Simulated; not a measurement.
Method: DFT PBE, scalar-relativistic, plane waves, PAW. Settings: cutoff 420 eV, Γ-centred meshes spaced at most about 0.3 Å⁻¹, and about 0.25 Å⁻¹ or finer for metals (2π included), Gaussian smearing. No spin polarisation.

Each guess is relaxed in cell and atoms at zero pressure, on a coarse mesh first where it starts far from rest and then on a converged one. The steps can't lower the symmetry of the start, but it can rise. Energies are static (0 K, no zero-point motion).

Two unrelaxed guesses for ScIn3Rh:

A.

```yaml
crystal:
  lattice:
    - [5.83067, 0.00000, 0.00000]
    - [-2.91533, 5.04950, 0.00000]
    - [0.00000, 0.00000, 4.53266]
  atoms:
    - { symbol: Sc, position: [0.00000, 0.00000, 0.50000] }
    - { symbol: In, position: [0.50000, 0.00000, 0.00000] }
    - { symbol: In, position: [0.00000, 0.50000, 0.00000] }
    - { symbol: In, position: [0.50000, 0.50000, 0.00000] }
    - { symbol: Rh, position: [0.00000, 0.00000, 0.00000] }
```

B.

```yaml
crystal:
  lattice:
    - [4.92510, 0.00000, 0.00000]
    - [0.00000, 4.92510, 0.00000]
    - [0.00000, 0.00000, 4.92510]
  atoms:
    - { symbol: Sc, position: [0.50000, 0.50000, 0.50000] }
    - { symbol: In, position: [0.50000, 0.00000, 0.00000] }
    - { symbol: In, position: [0.00000, 0.50000, 0.00000] }
    - { symbol: In, position: [0.00000, 0.00000, 0.50000] }
    - { symbol: Rh, position: [0.00000, 0.00000, 0.00000] }
```

**Question.** Which guess leads to the lower structure, and by how much?

**Answer.** B ends lower, by 35 meV/atom. A: P6/mmm at 26.7 Å³/atom → P6/mmm at 27.6 Å³/atom; B: Pm-3m at 23.9 Å³/atom → Pm-3m (antiperovskite type) at 25.9 Å³/atom. Counting all near atoms (those within 1.25 times the shortest distance at each site; a plus sign parts nearer from farther groups), the end of A has Sc 2, In 6, Rh 2+6 and the end of B has Sc 12+8, In 2, Rh 6. End of A. Conventional cell: a = 5.736 Å, c = 4.852 Å. Sc is surrounded by 2 Rh at 2.43 Å; In is surrounded by 2 Rh at 2.87 Å and 4 In at 2.87 Å; around Rh lie 2 Sc at 2.43 Å and 6 In at 2.87 Å. End of B. Conventional cell: a = 5.062 Å. Sc is surrounded by 12 In at 3.58 Å; around In lie 2 Rh at 2.53 Å, 4 Sc at 3.58 Å and 8 In at 3.58 Å; Rh is surrounded by 6 In at 2.53 Å.

Cells without such a test can be saddle points. Shaken at random and relaxed again, the end of B falls into a cell with space group C2 (No. 5), 0.36 eV/atom lower and the lowest form computed, so it is a saddle point or a shallow minimum. Some types were kept out of the candidates beforehand, so the set may lack a known form.
